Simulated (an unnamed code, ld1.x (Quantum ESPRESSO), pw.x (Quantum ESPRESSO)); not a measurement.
# cerium: does the PAW potential hold in the solid?

```
Element                 : cerium
Generator               : ld1.x (Quantum ESPRESSO) 7.5
Type                    : PAW
Functional              : PBEsol
Relativity              : scalar-relativistic
Frozen core             : [Kr] 4d10
Valence charge          : 12
Reference configuration : 4f1 5s2 5p6 5d1 6s0 6p0 (charge +2)
Partial waves           : 5s (bound): rcut 1.90, rcutus 2.05 bohr; 6s (bound, empty): rcut 1.90, rcutus 2.05 bohr; 5p (bound): rcut 2.35, rcutus 3.30 bohr; 6p (bound, empty): rcut 2.35, rcutus 3.30 bohr; 5d (bound): rcut 2.80, rcutus 3.60 bohr; 5d channel at 0.2 Ry: rcut 2.80, rcutus 3.60 bohr; 4f (bound): rcut 1.50, rcutus 1.85 bohr; 4f channel at -1.22 Ry: rcut 1.50, rcutus 1.85 bohr
Local potential         : all-electron potential smoothed inside 1.80 bohr (lloc = -2)
Core correction         : none
Augmentation charge     : PSQ, inside the norm-conserving radii
```

Crystal test: fcc Ce in pw.x 7.5, no spin, 12³ k-points, Fermi–Dirac smearing 0.01 Ry, cutoffs 55/440 Ry. The lattice is a test structure that the element need not adopt, and mesh and smearing are coarse. Spin polarisation and strong correlation are left out, which matters for this element.

pw.x input:

```
&control
  calculation='scf', prefix='x', pseudo_dir='./', outdir='./tmp', tstress=.true., disk_io='none'
/
&system
  ibrav=0, nat=1, ntyp=1, ecutwfc=55, ecutrho=440, nbnd=14,
  occupations='smearing', smearing='fd', degauss=0.01
/
&electrons
  conv_thr=1e-09, mixing_beta=0.4, electron_maxstep=70
/
ATOMIC_SPECIES
Ce 1.0 Ce.UPF
CELL_PARAMETERS angstrom
  0.00000000 2.30129102 2.30129102
  2.30129102 0.00000000 2.30129102
  2.30129102 2.30129102 0.00000000
ATOMIC_POSITIONS crystal
Ce 0.0000 0.0000 0.0000
K_POINTS automatic
12 12 12 0 0 0
```

```bash
pw.x < Ce.scf.in > Ce.scf.out
```

Question: How does the run end?

Answer: Failed: no self-consistency to 1e-9 Ry within 70 iterations. The largest radius (3.60 bohr) exceeds half the bond length (3.08 bohr), so the spheres overlap, which is one possible source of error among others. Atomic configuration tests: test run stopped at test 5 of 7 (negative rho). The log shows:

```
     total energy              =    -485.55466497 Ry
     estimated scf accuracy    <   16266.74744379 Ry
     iteration #  2     ecut=    55.00 Ry     beta= 0.40
     c_bands:  1 eigenvalues not converged
     c_bands:  1 eigenvalues not converged
     c_bands:  2 eigenvalues not converged
     c_bands:  1 eigenvalues not converged
     [... 50 repeated lines left out ...]
     negative rho (up, down):  4.096E+01 0.000E+00
     total energy              =    -836.19331131 Ry
     estimated scf accuracy    <    3699.80917030 Ry
     iteration #  3     ecut=    55.00 Ry     beta= 0.40
     negative rho (up, down):  1.114E+01 0.000E+00
     total energy              =    -838.08562640 Ry
     estimated scf accuracy    <    8390.16101648 Ry
     iteration #  4     ecut=    55.00 Ry     beta= 0.40
     negative rho (up, down):  8.759E+01 0.000E+00
     total energy              =   -1340.43690496 Ry
     estimated scf accuracy    <   13443.37449104 Ry
     [... 62 iterations left out ...]
     iteration # 67     ecut=    55.00 Ry     beta= 0.40
     negative rho (up, down):  1.032E+02 0.000E+00
     total energy              =   -1383.98611314 Ry
     estimated scf accuracy    <       0.00000016 Ry
     iteration # 68     ecut=    55.00 Ry     beta= 0.40
     negative rho (up, down):  1.032E+02 0.000E+00
     total energy              =   -1383.98611413 Ry
     estimated scf accuracy    <       0.00000012 Ry
     iteration # 69     ecut=    55.00 Ry     beta= 0.40
     negative rho (up, down):  1.032E+02 0.000E+00
     total energy              =   -1383.98611384 Ry
     estimated scf accuracy    <       0.00000013 Ry
     iteration # 70     ecut=    55.00 Ry     beta= 0.40
     negative rho (up, down):  1.032E+02 0.000E+00
     total energy              =   -1383.98611665 Ry
     estimated scf accuracy    <          4.2E-09 Ry
     convergence NOT achieved after  70 iterations: stopping
     Message from routine punch:
     Nothing written, as per user request (disk_io='none')
```
